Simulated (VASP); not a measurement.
# As: surface energy

As, slab, 11 atoms in the cell. RPBE; PAW potentials As (PBE set).

Crystal: As, Pm-3m; Vacuum (Å): 20; k-point spacing in the plane (1/Å): 0.12; Face: (1 1 0); Atomic planes: 11; Starting cell: bulk cell relaxed first with the same functional.

## Input

INCAR.step1:
```
ALGO = Normal
EDIFF = 1E-7
ENCUT = 380
GGA = RP
ISMEAR = 1
KPAR = 4
LASPH = T
LCHARG = F
LREAL = F
LWAVE = F
NELM = 120
PREC = Accurate
SIGMA = 0.05
```

INCAR.step2, as INCAR.step1 but for:
```
+ DIPOL = 0.5 0.5 0.5
+ IDIPOL = 3
+ LDIPOL = T
+ LVACPOTAV = T
+ LVHAR = T
```

KPOINTS.step1:
```
Automatic mesh
0
Gamma
  20 14 27
  0 0 0
```

KPOINTS.step2:
```
Automatic mesh
0
Gamma
  20 14 1
  0 0 0
```

POSCAR.step1:
```
As
1.0
    2.7519178986      0.0000000000      0.0000000000
    0.0000000000      3.8917996147      0.0000000000
    0.0000000000      1.9458998073      1.9458998073
As
1
Direct
    0.5000000000      0.5000000000      0.0000000000
```

POSCAR.step2:
```
As
1.0
    2.7519178986      0.0000000000      0.0000000000
    0.0000000000      3.8917996147      0.0000000000
    0.0000000000      0.0000000000     39.4589980725
As
11
Direct
    0.5000000000      0.7500000000      0.2534276208
    0.5000000000      0.2500000000      0.3027420966
    0.5000000000      0.7500000000      0.3520565725
    0.5000000000      0.2500000000      0.4013710483
    0.5000000000      0.7499999999      0.4506855242
    0.5000000000      0.2499999999      0.5000000000
    0.5000000000      0.7499999999      0.5493144758
    0.5000000000      0.2499999999      0.5986289517
    0.5000000000      0.7499999999      0.6479434275
    0.5000000000      0.2499999999      0.6972579034
    0.5000000000      0.7499999999      0.7465723792
```

Commands (each step's output is kept before the next begins):
```
cat potpaw_PBE.64/As/POTCAR > POTCAR
cp INCAR.step1 INCAR
cp KPOINTS.step1 KPOINTS
cp POSCAR.step1 POSCAR
mpirun -np 4 vasp_std > vasp.out
rm WAVECAR CHG
cp INCAR.step2 INCAR
cp KPOINTS.step2 KPOINTS
cp POSCAR.step2 POSCAR
mpirun -np 4 vasp_std > vasp.out
```

## Result

- Surface energy, atoms not relaxed (J/m²): 0.40
- Work function, upper and lower face (eV): 4.56, 4.56

Work function: 4.56 eV on both faces.

Limits: The atoms keep their starting positions, so the number serves for convergence, not as the relaxed result.

VASP 6.6.1 took 916 s on 4 cores (AMD EPYC 7571), a shared host.
